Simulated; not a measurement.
# NbW (Fm-3m): band structure with HSEsol

Aim: the band structure of NbW with HSEsol.

All numbers are computed with an electronic-structure code; they aren't measurements. Logs are shortened: lines on timing, memory, paths and dates and some standing lists are left out, and cuts for length are marked.

**1. The structure**

It takes space group Fm-3m (No. 225, cubic). Conventional cell: a = 5.347 Å, b = 5.347 Å, c = 5.347 Å, α = 90.00°, β = 90.00°, γ = 90.00°. Nb (site symmetry m-3m) is surrounded by 6 W at 2.67 Å. W (site symmetry m-3m) is surrounded by 6 Nb at 2.67 Å.

The cell was built by a generator and needn't be a form met in nature.

**2. Band structure, HSEsol**

input.yaml reads:

```yaml
crystal:
  lattice:
    - [0.0, 2.67328356, 2.67328356]
    - [2.67328356, 0.0, 2.67328356]
    - [2.67328356, 2.67328356, 0.0]
  atoms:
    - { symbol: Nb, position: [0.0, 0.0, 0.0] }
    - { symbol: W, position: [0.5, 0.5, 0.5] }
hamiltonian:
  xc:
    exchange: hjs_pbesol
    correlation: pbesol
    exx: { coeff: 0.25, omega: 0.207 }
  pseudopotentials: { kind: paw }
kpoints:
  mp_grid: { grid: [5, 5, 5] }
  band_path:
    path:
      - [[0.0, 0.0, 0.0], [0.5, 0.0, 0.5], [0.5, 0.25, 0.75], [0.375, 0.375, 0.75], [0.0, 0.0, 0.0], [0.5, 0.5, 0.5], [0.625, 0.25, 0.625], [0.5, 0.25, 0.75], [0.5, 0.5, 0.5], [0.375, 0.375, 0.75]]
      - [[0.625, 0.25, 0.625], [0.5, 0.0, 0.5]]
    npoints: 4
scf:
  occupations: { method: fermi_dirac, width: 0.05 }
  n_extra_bands: 6
output:
  forces: true
  stress: true
  eigenvalues: true
  fatbands: false
  write_density: true
  write_potential: true
  elf: true
  volumetric_format: npy
```

Potentials or basis: built-in PAW.

Started as:

```
> dft run input.yaml --threads 2 --pin off --max-ram 5632MiB --backend cpu --events-out ev --progress --plain --runs-dir out
```

The program printed:

```text
Warning: output.stress: scf.convergence.dr2_threshold = 1e-7 eV (the SCF's general default) is looser than the 2e-10 eV advised for a printed stress (1e-10 eV for each atom of the cell: 2). What an SCF threshold leaves in a stress goes as its square root, and in the free energy as the threshold itself, and one threshold admits the most on a small cell: of the crystals measured, under no hybrid functional and no lock of the moments, on runs that ended without the residual-converged pass, on stresses that held no estimate of that error, the worst erred by over 100 MPa in a component at 1e-7 eV an atom and by under 5 at 1e-10. Set scf.convergence.dr2_threshold to 2e-10 eV or tighter. The threshold is an SCF's pass mark: one that does not reach it within its budget of iterations ends unconverged, or closes short of it on a stop that the run arms, and scf.convergence.dr2_threshold's page says what that costs each kind of run
Warning: output.stress: scf.exx.energy_threshold = 1e-6 eV is looser than the 2e-8 eV advised for a stress under a hybrid functional (1e-8 eV for each atom of the cell: 2). Every SCF of the exchange loop can meet its threshold on dr2 while the loop round them stops early: no threshold on dr2 bounds what that leaves in the stress. Set scf.exx.energy_threshold to 2e-8 eV or tighter. The threshold is the loop's pass mark: a loop that does not reach it within its budget of cycles ends unconverged, and scf.exx.energy_threshold's page has the law
Warning: RAYON_NUM_THREADS=2 ignored (pool sized by the plan → 2); use --threads N
scf.n_extra_bands = 6 over 14 filled bands (N_el = 27.0): the run solves 20 bands
Engine: dft, x86_64-unknown-linux-gnu
Pseudopotentials: kind: paw
Pseudopotential: Nb, paw, valence charge 13, recommended cutoff 420 eV (normal), Nb.paw
Pseudopotential: W, paw, valence charge 14, recommended cutoff 420 eV (normal), W.paw
Functional definition: unnamed
  parameter a_1 = 0.25
  parameter omega_1 = 0.207/angstrom
  exchange = pbe_x(mu = 0.12345679012345678) + (-a_1)*hjs_pbesol_x_sr(omega_1) + a_1*exact_x_sr(omega_1)
  correlation = pbe_c(beta = 0.046)
Crystal: 2 atoms, lattice volume = 38.209 Å³
Basis set: ecut = 420 eV, 725 PW (Γ), exchange–correlation on 54×54×54 points (8 copies of the dense FFT grid, shifted against one another)
Bands: 20, of which v1, the nominal top of the filled ones, is band 14 counted from 1 (13 counted from 0)
Symmetry: 48 space group operations
Space group: Fm-3m (ITA 225), of the structure as read, at distance tolerance 3.4e-5 Å
k-points: 10 of 125
Non-local potential: Nb, projectors of the file, l = 0: 3, l = 1: 2, l = 2: 2, l = 3: 1
Non-local potential: W, projectors of the file, l = 0: 3, l = 1: 2, l = 2: 2, l = 3: 1
PAW form: soft (Blöchl's): semilocal exchange-correlation on the pseudo side does not see the compensation charge
PAW frozen core: Nb, regenerated for the run's functional, and the local potential with it (the file was generated under x = pbe(κ = 0.804, μ = 0.2195149727645171), c = pbe(β = 0.06672455060314922))
PAW frozen core: W, regenerated for the run's functional, and the local potential with it (the file was generated under x = pbe(κ = 0.804, μ = 0.2195149727645171), c = pbe(β = 0.06672455060314922))
PAW one-centre angular grid: Nb, 590 points (default); XC on 64 Gauss nodes
PAW one-centre angular grid: W, 590 points (default); XC on 64 Gauss nodes
Initial density: superposition of atomic densities (neutral atoms: chi_scale 0, normalization atom), corrected by the library's trained network
Initial wavefunctions: pseudopotential atomic-orbital guess
Functional: x = pbesol(κ = 0.804, μ = 0.12345679012345678), c = pbesol(β = 0.046), warm-up for x = hjs_pbesol + 0.25 (exact − hjs_pbesol) at short range (ω = 0.207 Å⁻¹), c = pbesol(β = 0.046)
SCF iter   1: F=—  HF=-14749.591239 eV  |F-HF|=—  |Δ(HF+E_count)|=         —  Δρ=8.38e-3  dr2=3.43e-2  ethr=1.77e-3  ⟨swp⟩=6.7  Hψ=757  notcnv=0
preconditioner: auto → none  [insulator: Δε(μ)=0.185 eV  Ē_g=5.561 eV  σ=0.050 eV  W_gap=0.72  n_scr=14 (ndim 8)  ℏωp=19.9 eV  f_vac=0.000  D(μ)=1.29/eV (n_scr^D=14)]
[... 33 lines left out ...]
SCF iter   4: F=—  HF=-14801.051261 eV  |F-HF|=—  |Δ(HF+E_count)|=   4.56e-8  Δρ=1.19e-5  dr2=1.69e-8  ethr=6.15e-10  ⟨swp⟩=2.1  Hψ=342  notcnv=0  defer=1
SCF iter   5: F=-14801.051261 eV  HF=-14801.051261 eV  |F-HF|=1.99e-9  |Δ(HF+E_count)|=   4.84e-9  Δρ=3.69e-6  dr2=2.59e-9  ethr=5.93e-11  ⟨swp⟩=2.5  Hψ=390  notcnv=0  defer=2
SCF 3 converged in 5 iterations: F = -14801.051261 eV  dr2 = 2.59e-9
  Residual-converged pass: ⟨swp⟩=3.0  Hψ=387  notcnv=0  max |occ|·‖R‖ = 2.3e-6 eV (tolerance 2.4e-6 eV)  dr2=2.38e-9  dr2_onsite=2.29e-10  max |Δocc| = 5.3e-14
hybrid outer 2: dexx = +6.447e-7 eV, tail = 2.13e-8 eV, Δε = 1.16e-3 eV (about 3.26e-5 eV left of the loop's levels)
NSCF: frozen V_eff on 42 k-points
hybrid SCF converged: 2 outer / 14 inner (+6 warm-up), last move |dexx| = 6.45e-7 eV, tail = 2.13e-8 eV
Stability not checked: this state was not tested for a lower state beside it, because the functional holds exact exchange (a hybrid, or Hartree-Fock), whose exchange loop this test does not read (fock_operator; see scf.lower_state_search)
Free energy (F): -14801.051261 eV
Frozen-core exchange: fock
Harris-Foulkes:  -14801.051261 eV  (|F-HF|=1.99e-9)
Internal energy: -14801.043183 eV  (E = F + TS)
E sigma→0 (E₀):  -14801.047222 eV
Entropy (-TS):   -0.008078 eV (-4.039 meV/atom)
Fermi energy:    17.205858 eV
--- Per-component energies (eV) ---
  E_band       = -281.107023
  E_kinetic    = 840.011289
  E_local      = -1557.750667  (includes V_loc(G=0)·N_el)
  E_nonlocal   = 128.408901
  E_hartree    = 520.520754
  E_xc         = -349.125147
  E_vxc        = -355.578754  (∫ρ·V_xc dr)
  E_exx        = -76.111854  (= α·E_x^exact, valence–valence)
  E_paw        = -11516.263054  (= ΣΔE_a)
  E_vpaw       = -225.016777  (= ΣTr[D̂ρ^β])
  E_aug_tail   = -0.000051  (compensation charges beyond the density's cutoff)
  E_ewald      = -2787.699506
  E_core_change = -3.033851  (= ΣΔE_core)
  E_smearing   = -0.008078  (= −TS)
  E_closure    = 0.000002  (closes the sum)
  Σ components = -14801.051261   (vs F -14801.051261, Δ=-1.82e-12)
--- Forces (eV/Å), atoms counted from 1 ---
  atom   1  Nb    -0.00000000     0.00000000    -0.00000000
  atom   2  W      0.00000000    -0.00000000    -0.00000000
  max |Σ_I F_I| component: 5.26e-29 eV/Å
--- Stress (GPa, compression-positive) ---
       -7.834687       0.000000       0.000000
        0.000000      -7.834687       0.000000
        0.000000      -0.000000      -7.834687
  P = ⅓ Tr σ = -7.8347 GPa (-78.347 kbar)
--- Band table (eV; the first three rows and the last of 10) ---
  k-point 0: bands = ["-60.3979", "-41.2452", "-23.2826", "-23.2826", "-23.2826", "-15.8686", "-15.8686", "-15.8686", "9.1088", "12.8514", "12.8514", "13.5624", "13.5624", "13.5624", "23.1172", "23.1172", "23.1172", "25.1065", "25.6175", "25.6175"]
  k-point 1: bands = ["-60.3964", "-41.2440", "-23.2981", "-23.2818", "-23.2818", "-15.9507", "-15.9073", "-15.9073", "10.1316", "13.5589", "13.5639", "13.5639", "14.2866", "14.2866", "21.8355", "22.1532", "22.1532", "22.9546", "22.9546", "26.4208"]
  k-point 2: bands = ["-60.3940", "-41.2420", "-23.3249", "-23.2804", "-23.2804", "-16.0812", "-15.9699", "-15.9699", "12.4864", "13.7356", "15.5015", "15.5015", "16.1464", "16.1464", "19.3204", "19.3204", "19.7943", "19.9215", "19.9215", "21.9950"]
  k-point 9: bands = ["-60.3927", "-41.2361", "-23.3730", "-23.3663", "-23.2960", "-16.0113", "-15.9478", "-15.9054", "13.0790", "13.1524", "14.5314", "14.9137", "16.0879", "18.1743", "18.2936", "19.7823", "20.1427", "20.8741", "21.9769", "23.3784"]
```

rho_z.tsv:

```text
# z_ang	rho[e/angstrom^3]
# format = dft-planar-average/11
# lattice	0.000000000	2.673283560	2.673283560
# lattice	2.673283560	0.000000000	2.673283560
# lattice	2.673283560	2.673283560	0.000000000
# sites	2
# site	41	0.000000000	0.000000000	0.000000000
# site	74	2.673283560	2.673283560	2.673283560
0.000000	8.532331e-1
0.140022	8.434536e-1
0.280044	8.087916e-1
0.420066	7.420620e-1
0.560088	6.491910e-1
0.700110	5.542689e-1
[... 19 lines left out ...]
3.500550	8.087916e-1
3.640572	8.434536e-1
```

Wall time 3.6 min (2 threads of Intel Xeon Platinum 8259CL at 2.50GHz (Skylake/Cascade Lake), shared host); peak memory 0.97 GiB.

Results:

| Property | Result |
| --- | --- |
| Free energy | -14801.0513 eV |
| Pressure | -7.8 GPa |
| Band gap on the k mesh | none (metal or under the smearing width) |

Levels at the corners of the path, in eV from the Fermi level:
| point | band 9 | band 10 | band 11 | band 12 | band 13 | band 14 | band 15 | band 16 | band 17 | band 18 |
| --- | --- | --- | --- | --- | --- | --- | --- | --- | --- | --- |
| Γ | -8.10 | -4.35 | -4.35 | -3.64 | -3.64 | -3.64 | 5.91 | 5.91 | 5.91 | 7.90 |
| X | -5.47 | -4.50 | -3.24 | -2.31 | -0.36 | 1.83 | 1.83 | 2.92 | 2.92 | 5.71 |
| W | -3.59 | -3.59 | -3.51 | -2.93 | -0.40 | 0.27 | 1.98 | 2.75 | 4.04 | 4.04 |
| K | -4.60 | -3.34 | -2.64 | -2.19 | -2.11 | 0.75 | 2.92 | 2.94 | 3.21 | 3.57 |
| Γ | -8.10 | -4.35 | -4.35 | -3.64 | -3.64 | -3.64 | 5.91 | 5.91 | 5.91 | 7.90 |
| L | -4.05 | -3.50 | -0.92 | -0.92 | -0.47 | -0.47 | 1.19 | 1.19 | 1.98 | 1.98 |
| U | -4.60 | -3.34 | -2.64 | -2.19 | -2.11 | 0.75 | 2.92 | 2.94 | 3.21 | 3.57 |
| W | -3.59 | -3.59 | -3.51 | -2.93 | -0.40 | 0.27 | 1.98 | 2.75 | 4.04 | 4.04 |
| L | -4.05 | -3.50 | -0.92 | -0.92 | -0.47 | -0.47 | 1.19 | 1.19 | 1.98 | 1.98 |
| K | -4.60 | -3.34 | -2.64 | -2.19 | -2.11 | 0.75 | 2.92 | 2.94 | 3.21 | 3.57 |
| U | -4.60 | -3.34 | -2.64 | -2.19 | -2.11 | 0.75 | 2.92 | 2.94 | 3.21 | 3.57 |
| X | -5.47 | -4.50 | -3.24 | -2.31 | -0.36 | 1.83 | 1.83 | 2.92 | 2.92 | 5.71 |

Caveat: the k mesh is coarse (spacing up to 0.41 Å⁻¹), so the values aren't converged, least of all with exact exchange; spin-orbit coupling is left out, which moves the levels of the heavy elements; the PAW data sets come from PBE, with cores solved anew for the run's functional, which leaves a small shift of forces and pressure; the thresholds are loose for stress.
